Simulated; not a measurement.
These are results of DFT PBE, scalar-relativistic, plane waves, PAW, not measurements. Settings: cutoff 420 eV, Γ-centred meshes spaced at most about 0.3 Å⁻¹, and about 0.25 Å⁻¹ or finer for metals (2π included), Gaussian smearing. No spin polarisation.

Each guess is relaxed in cell and atoms at zero pressure, on a coarse mesh first where it starts far from rest and then on a converged one. The steps can't lower the symmetry of the start, but it can rise. Energies are static (0 K, no zero-point motion).

Two unrelaxed guesses for Cd₃S₂:

A.

```cif
data_structure
_symmetry_space_group_name_H-M 'P6/mmm'
_symmetry_Int_Tables_number 191
_cell_length_a 4.4621
_cell_length_b 4.4621
_cell_length_c 6.7627
_cell_angle_alpha 90.000
_cell_angle_beta 90.000
_cell_angle_gamma 120.000
_cell_volume 116.61
loop_
_atom_site_label
_atom_site_type_symbol
_atom_site_symmetry_multiplicity
_atom_site_Wyckoff_symbol
_atom_site_fract_x
_atom_site_fract_y
_atom_site_fract_z
_atom_site_occupancy
Cd1 Cd 3 f 0.50000 0.00000 0.00000 1
S1 S 2 e 0.00000 0.00000 0.19865 1
```

B.

```cif
data_structure
_symmetry_space_group_name_H-M 'P-3m1'
_symmetry_Int_Tables_number 164
_cell_length_a 4.7053
_cell_length_b 4.7053
_cell_length_c 5.6791
_cell_angle_alpha 90.000
_cell_angle_beta 90.000
_cell_angle_gamma 120.000
_cell_volume 108.89
loop_
_atom_site_label
_atom_site_type_symbol
_atom_site_symmetry_multiplicity
_atom_site_Wyckoff_symbol
_atom_site_fract_x
_atom_site_fract_y
_atom_site_fract_z
_atom_site_occupancy
Cd1 Cd 1 a 0.00000 0.00000 0.00000 1
Cd2 Cd 2 d 0.33333 0.66667 0.64100 1
S1 S 2 d 0.33333 0.66667 0.13500 1
```

Question: Where do they end, and which end is lower?

Answer: B ends lower, by 0.34 eV/atom. A: P6/mmm at 23.3 Å³/atom → P6/mmm at 28.6 Å³/atom; B: P-3m1 at 21.8 Å³/atom → P-3m1 at 32.1 Å³/atom. Counting S atoms around Cd (those within 1.25 times the shortest such distance or 1.15 times the sum of covalent radii; a plus sign parts nearer from farther groups; the shortest distance is added where it is long for a bond; a slash parts the counts of unlike sites), the end of A has Cd 4 from 3.2 Å and the end of B has Cd 3+1/6 from 4.2 Å. The end of A holds S–S pairs (shortest 2.09 Å); in the end of B the shortest S–S distance is 4.07 Å. End of A. Conventional cell: a = 5.631 Å, c = 5.215 Å. Cd has 4 Cd at 2.82 Å and 4 S at 3.22 Å; S is surrounded by 1 S at 2.09 Å, 1 S at 3.12 Å and 6 Cd at 3.22 Å. End of B. Conventional cell: a = 4.323 Å, c = 9.930 Å. Cd on a site of symmetry -3m is surrounded by 6 S at 4.18 Å and 12 Cd at 4.32–4.51 Å (long contacts); around Cd on a site of symmetry 3m lie 3 S at 2.53 Å, 1 S at 2.82 Å, 3 Cd at 3.48 Å and 9 Cd at 4.32–4.51 Å; around S lie 3 Cd at 2.53 Å, 1 Cd at 2.82 Å, 3 S at 4.07 Å and 3 Cd at 4.18 Å.

Ends held by symmetry can be saddle points. No dispersion correction is applied, so the spacing and binding between layers, chains or molecules are poorly described (P-3m1), and this can change margins and order among such cells.
